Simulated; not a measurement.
Crystal: CuO.

```
Cu O
1.0
     3.17953    0.00000    0.00000
    -1.58977    2.75356    0.00000
     0.00000    0.00000    4.43149
Cu O
2 2
Direct
  0.00000 0.00000 0.00000
  0.00000 0.00000 0.50000
  0.33333 0.66667 0.25000
  0.66667 0.33333 0.75000
```

Measurements of this composition are mostly on another form, of space group No. 15.

```yaml
Program: an electronic-structure code
Task: relaxation of cell and atoms
Functional: LDA
Potentials_or_basis: all-electron LAPW, scalar-relativistic
Basis_error_allowed: 0.002 eV/atom
k_mesh: 8 × 8 × 5
Occupations: fermi-dirac, width 0.05 eV
Spin: no spin polarisation
```

At the start: volume 9.70 Å³/atom.

Problem. How do energy, volume and symmetry change on relaxing?

Solution. Over 9 steps the energy falls by 198.1 meV/atom and the volume is 8.89 Å³/atom (-8.3 %); space group P6_3/mmc (No. 194, to 0.05 Å).

The path:
| step | energy change (eV) | largest force (eV/Å) | volume (Å³) |
| --- | --- | --- | --- |
| 1 | 0.0000 | 0.0000 | 38.80 |
| 2 | -0.5251 | 0.0000 | 36.96 |
| 3 | -0.7662 | 0.0000 | 35.14 |
| 4 | -0.7887 | 0.0000 | 35.90 |
| 5 | -0.7907 | 0.0000 | 35.56 |
| 6 | -0.7908 | 0.0000 | 35.57 |
| 7 | -0.7924 | 0.0000 | 35.57 |
| 8 | -0.7924 | 0.0000 | 35.56 |
| 9 | -0.7924 | 0.0000 | 35.56 |

Final structure:
```yaml
crystal:
  lattice:
    - [2.87735, 0.00000, 0.00000]
    - [-1.43868, 2.49186, 0.00000]
    - [0.00000, 0.00000, 4.96021]
  atoms:
    - { symbol: Cu, position: [0.00000, 0.00000, 0.00000] }
    - { symbol: Cu, position: [0.00000, 0.00000, 0.50000] }
    - { symbol: O, position: [0.33333, 0.66667, 0.25000] }
    - { symbol: O, position: [0.66667, 0.33333, 0.75000] }
```

Caveat: the k mesh is thin for a metal, which can move the energy by tens of meV per atom; the run has no spin polarisation.

The LDA cell relaxation behind this (4 atoms in its input) took 53 s of wall time on 2 threads of Arm Neoverse V1, with a peak memory of 0.41 GiB. The command was `dft run input.yaml --threads 2 --pin off --max-ram 6144MiB --backend cpu --events-out ev --progress --plain --runs-dir out`. The host was shared with other jobs. The program was a development build.
